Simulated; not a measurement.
**SrHI: a short molecular-dynamics run**

Aim: set SrHI (a defect cell, 6 atoms, not relaxed) in motion for 40 steps of 0.5 fs under a Langevin thermostat at 300 K, and see how temperature, energy and positions respond.

All numbers below are computed with an electronic-structure code (DFT PBEsol, plane waves, PAW, scalar-relativistic, no spin polarisation).

### 1 The structure to begin with

The cell holds 6 atoms (H2I2Sr2): a = 4.344 Å, b = 4.335 Å, c = 8.404 Å, α = 90.32°, β = 90.18°, γ = 89.91°.

As a file:

```xyz
6
Lattice="4.3437 0.0032 -0.0067 0.0032 4.3349 -0.0121 -0.0129 -0.0234 8.4043" Properties=species:S:1:pos:R:3 pbc="T T T"
Sr    0.0435    2.0625    1.7379
Sr    2.1466   -0.0066    6.6867
I     4.3021    4.3122    8.2923
H     2.2424    2.1699    0.0162
I     4.2910    2.0848    5.8034
H     2.1871    4.3090    2.5343
```

### 2 Molecular dynamics

input.yaml

```yaml
crystal:
  lattice:
    - [4.343659, 0.003233, -0.006696]
    - [0.003233, 4.334859, -0.012091]
    - [-0.012945, -0.023375, 8.404285]
  atoms:
    - { symbol: Sr, position: [0.010269, 0.476911, 0.207487] }
    - { symbol: Sr, position: [0.496553, 0.002397, 0.796033] }
    - { symbol: I, position: [0.99264, 0.99937, 0.988905] }
    - { symbol: H, position: [0.515877, 0.500208, 0.003054] }
    - { symbol: I, position: [0.989585, 0.483934, 0.692018] }
    - { symbol: H, position: [0.503674, 0.995297, 0.303379] }
kpoints:
  mp_grid: { grid: [3, 3, 2] }
magnetization:
  spin_polarized: false
scf:
  occupations: { method: gaussian, width: 0.1 }
hamiltonian:
  pseudopotentials: { kind: paw }
  xc: pbesol
basis:
  ecutwfc: 420
md:
  timestep: 0.5
  n_steps: 40
  ensemble: nvt_langevin
  temperature: 300.0
  initial_velocities: maxwell_boltzmann
  seed: 506546
```

Started as:

```sh
> dft run input.yaml --threads 2 --pin off --max-ram 2560MiB --backend cpu --events-out ev --progress --plain --runs-dir out
```

Q: Predict the outcome of this session. Wanted: temperature, first and last step; temperature, second half; potential energy, second half; mean square displacement, second half.

As calculated:

| quantity | value |
| --- | --- |
| length | 40 steps of 0.5 fs |
| temperature, first and last step | 250 and 639 K |
| temperature, second half | mean 445 K, from 327 to 639 K |
| potential energy, second half | -33 meV/atom from the start |
| mean square displacement, second half | H 0.141, Sr 0.002, I 0.001 Å² |

In words: Against a set 300 K the second half averages 445 K, going from 337 to 639 K over that half; the potential energy of that half lies 33 meV/atom under the start, so the atoms have moved to lower-lying arrangements, and the energy set free heats the cell. No atom gets farther than 0.55 Å from its start, with the drift of the whole removed, against a typical distance of 2.7 Å between sites at the start. Averages from a run of 20 fs with 6 atoms are rough. The nuclei move classically, without zero-point motion, which matters most for hydrogen. The k-mesh is coarse.

Timing: the run behind this (6 atoms in its input) needed 66 s of wall time on 2 threads (processor not recorded). The program was a development build.
